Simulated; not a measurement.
Input

```yaml
crystal:
  lattice:
    - [3.076709641, 0.0, 0.0]
    - [0.0, 3.076709641, 0.0]
    - [0.0, 0.0, 3.076709641]
  atoms:
    - { symbol: Zr, position: [0.0, 0.0, 0.0] }
hamiltonian:
  xc: blyp
  pseudopotentials:
    kind: paw
    paw:
      Zr: "pseudopotentials/Zr.paw"
basis:
  ecutwfc: 420
  fft_grid_basis: typed
kpoints:
  mp_grid: { grid: [12, 12, 12], shift: [0, 0, 0] }
magnetization:
  spin_polarized: false
scf:
  occupations: { method: fermi_dirac, width: 0.1 }
  lower_state_search: "off"
output:
  stress: true
  write_density: true
  write_potential: true
  elf: true
  volumetric_format: npy
```

Terminal output

```
Engine: dft, aarch64-unknown-linux-gnu
Pseudopotentials: kind: paw
Pseudopotential: Zr, paw, valence charge 12, recommended cutoff 420 eV (normal) 
Functional definition: BLYP
  parameter beta = 0.0042
  parameter a = 0.04918
  parameter b = 0.132
  parameter c = 0.2533
  parameter d = 0.349
  exchange = b88_x(beta = beta)
  correlation = lyp_c(a = a, b = b, c = c, d = d)
Crystal: 1 atoms, lattice volume = 29.125 Å³
Basis set: ecut = 420 eV, 587 PW (Γ), exchange–correlation on 48×48×48 points (8 copies of the dense FFT grid, shifted against one another)
Bands: 10, of which v1, the nominal top of the filled ones, is band 6 counted from 1 (5 counted from 0)
Symmetry: 48 space group operations
Space group: Pm-3m (ITA 221), of the structure as read, at distance tolerance 3.1e-5 Å
k-points: 84 of 1728
Non-local potential: Zr, projectors of the file, l = 0: 3, l = 1: 2, l = 2: 2, l = 3: 2
PAW form: soft (Blöchl's): semilocal exchange-correlation on the pseudo side does not see the compensation charge
PAW frozen core: Zr, regenerated for the run's functional, and the local potential with it (the file was generated under x = pbe(κ = 0.804, μ = 0.2195149727645171), c = pbe(β = 0.06672455060314922))
PAW one-centre angular grid: Zr, 590 points (default); XC on 64 Gauss nodes
Initial density: superposition of atomic densities (neutral atoms: chi_scale 0, normalization atom), corrected by the library's trained network
Initial wavefunctions: pseudopotential atomic-orbital guess
Functional: x = b88, c = lyp
SCF iter   1: F=—  HF=-4195.732760 eV  |F-HF|=—  |Δ(HF+E_count)|=         —  Δρ=9.21e-3  dr2=4.68e-2  ethr=1.77e-3  ⟨swp⟩=5.1  Hψ=4741  notcnv=0
SCF iter   2: F=—  HF=-4195.724382 eV  |F-HF|=—  |Δ(HF+E_count)|=   8.38e-3  Δρ=5.45e-3  dr2=1.68e-2  ethr=3.90e-4  ⟨swp⟩=1.1  Hψ=1518  notcnv=0
SCF iter   3: F=—  HF=-4195.722083 eV  |F-HF|=—  |Δ(HF+E_count)|=   2.30e-3  Δρ=7.11e-4  dr2=1.63e-4  ethr=1.40e-4  ⟨swp⟩=2.0  Hψ=1337  notcnv=0
SCF iter   4: F=—  HF=-4195.722221 eV  |F-HF|=—  |Δ(HF+E_count)|=   1.39e-4  Δρ=1.16e-4  dr2=3.12e-6  ethr=1.36e-6  ⟨swp⟩=2.7  Hψ=1250  notcnv=0
SCF iter   5: F=—  HF=-4195.722224 eV  |F-HF|=—  |Δ(HF+E_count)|=   3.06e-6  Δρ=1.64e-5  dr2=1.12e-7  ethr=2.60e-8  ⟨swp⟩=2.8  Hψ=1411  notcnv=0
SCF iter   6: F=-4195.722224 eV  HF=-4195.722224 eV  |F-HF|=2.24e-10  |Δ(HF+E_count)|=   2.55e-8  Δρ=2.16e-6  dr2=9.25e-10  ethr=8.33e-10  ⟨swp⟩=8.0  Hψ=5208  notcnv=0
SCF 1 converged in 6 iterations: F = -4195.722224 eV  dr2 = 9.25e-10
SCF converged after 6 iterations
Free energy (F): -4195.722224 eV
Harris-Foulkes:  -4195.722224 eV  (|F-HF|=2.24e-10)
Internal energy: -4195.647682 eV  (E = F + TS)
E sigma→0 (E₀):  -4195.684953 eV
Entropy (-TS):   -0.074542 eV (-74.542 meV/atom)
Fermi energy:    10.898551 eV
--- Per-component energies (eV) ---
  E_band       = -132.495346
  E_kinetic    = 330.784736
  E_local      = -770.988951  (includes V_loc(G=0)·N_el)
  E_nonlocal   = 82.191600
  E_hartree    = 245.723529
  E_xc         = -157.321908
  E_vxc        = -185.129789  (∫ρ·V_xc dr)
  E_paw        = -2970.019071  (= ΣΔE_a)
  E_vpaw       = -80.799296  (= ΣTr[D̂ρ^β])
  E_aug_tail   = 0.000028  (compensation charges beyond the density's cutoff)
  E_ewald      = -956.098542
  E_core_change = 0.080898  (= ΣΔE_core)
  E_smearing   = -0.074542  (= −TS)
  E_closure    = 0.000000  (closes the sum)
  Σ components = -4195.722224   (vs F -4195.722224, Δ=0.00e0)
--- Stress (GPa, compression-positive) ---
       -5.423037       0.000000       0.000000
        0.000000      -5.423037       0.000000
        0.000000       0.000000      -5.423037
  P = ⅓ Tr σ = -5.4230 GPa (-54.230 kbar)
--- Band table (eV; the first three rows and the last of 84) ---
  k-point 0: bands = ["-37.9918", "-15.6316", "-15.6316", "-15.6316", "6.2819", "9.5446", "9.5446", "15.4386", "15.4386", "15.4386"]
  k-point 1: bands = ["-37.9868", "-15.6836", "-15.6272", "-15.6272", "6.4298", "9.5844", "9.6835", "15.2140", "15.2140", "15.4541"]
  k-point 2: bands = ["-37.9731", "-15.8235", "-15.6153", "-15.6153", "6.8395", "9.6960", "10.0777", "14.6767", "14.6767", "15.4968"]
  k-point 83: bands = ["-37.7712", "-16.1774", "-16.1774", "-16.1774", "9.8431", "9.8431", "9.8431", "17.1285", "17.1285", "17.7786"]
```

Timing: the BLYP equation of state behind this needed 1.4 s on 2 threads of Arm Neoverse V1. The host was shared with other jobs. The program was a development build.
